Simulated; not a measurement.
**Structure search for Na3GeBH2**

Level of theory: DFT PBE, scalar-relativistic, plane waves, PAW. All cells share a 420 eV cutoff and Γ-centred k meshes spaced at most about 0.3 Å⁻¹ (about 0.25 or finer for metals, 2π included). No spin polarisation.

The zero of energy is the elements' standard structures at the same level (H₂ as a molecule); no fitted shifts are applied.

Temperature and zero-point effects are left out. Larger cells and other orderings weren't all tried, so the list isn't exhaustive. With hydrogen, zero-point motion can shift formation energies by some tens of meV/atom.

Invented guesses were relaxed alike, and ends that match in structure were merged. ΔE counts from the first row. Coordination counts B, Ge or Na atoms around H (for each partner element, those within 1.25 times its shortest distance or 1.15 times the sum of covalent radii, where it is the nearest in units of that sum or under 1.3; a plus sign parts groups by distance over the sum of covalent radii; a slash parts the counts of unlike sites).

```tsv
#	reached from	type and space group	atoms	Å³/atom	coordination	ΔE (meV/atom)	gap on mesh (eV)
1	In2CuTe3Br type (P1), changed on relaxing	Cm (No. 8)	7	17.2	H 1+3/1+3+2	0	0.00
2	random cell	P-62m (No. 189)	7	22.5	H 3	261	0.00
3	random cell	P-3m1 (No. 164)	7	19.8	H 3	280	0.04
```

The lowest: Space group Cm (No. 8), monoclinic, a = 8.188 Å, b = 7.300 Å, c = 5.126 Å, β = 128.0°. Around Na on a site of symmetry 1 lie 2 H at 2.49–2.52 Å, 2 B at 2.95–3.04 Å, 1 H at 3.00 Å, 3 Ge at 3.04–3.23 Å, 1 H at 3.18 Å and 2 Na at 3.21–3.23 Å; Na on a site of symmetry m is surrounded by 1 H at 2.42 Å, 1 H at 2.65 Å and 2 Ge at 3.14–3.15 Å; around Ge lie 1 B at 2.00 Å, 2 H at 2.90–2.91 Å and 8 Na at 3.04–3.23 Å; B is surrounded by 2 H at 1.24–1.25 Å and 1 Ge at 2.00 Å; H on its first site has 1 B at 1.25 Å, 1 H at 2.02 Å, 3 Na at 2.42–2.49 Å, 1 Ge at 2.91 Å and 2 Na at 3.00 Å; 1 more site not described. Its energy over the elements is −0.02 eV/atom. The formation energy is too near zero to say whether this cell lies below the elements. An observed structure of this formula, if there is one, may be missing.

```cif
data_structure
_symmetry_space_group_name_H-M 'Cm'
_symmetry_Int_Tables_number 8
_cell_length_a 8.1885
_cell_length_b 7.2995
_cell_length_c 5.1257
_cell_angle_alpha 90.000
_cell_angle_beta 128.016
_cell_angle_gamma 90.000
_cell_volume 241.37
loop_
_atom_site_label
_atom_site_type_symbol
_atom_site_symmetry_multiplicity
_atom_site_Wyckoff_symbol
_atom_site_fract_x
_atom_site_fract_y
_atom_site_fract_z
_atom_site_occupancy
Na1 Na 4 b 0.23531 0.71967 0.88613 1
Na2 Na 2 a 0.80089 0.50000 0.44744 1
Ge1 Ge 2 a 0.08367 0.50000 0.22511 1
B1 B 2 a 0.38910 0.50000 0.59459 1
H1 H 2 a 0.47179 0.50000 0.89609 1
H2 H 2 a 0.52698 0.50000 0.56252 1
```

The second: Space group P-62m (No. 189), hexagonal, a = 6.986 Å, c = 3.727 Å. Around Na lie 2 H at 2.11 Å; Ge is surrounded by 2 B at 1.86 Å; around B lie 2 Ge at 1.86 Å; H is surrounded by 3 Na at 2.11 Å. Counting B, Ge or Na atoms around H, the first has H 1+3/1+3+2 and the second has H 3. Cells relaxed within their symmetry can be saddle points. Some candidate types were left out of the draw beforehand, so a known form may be missing.
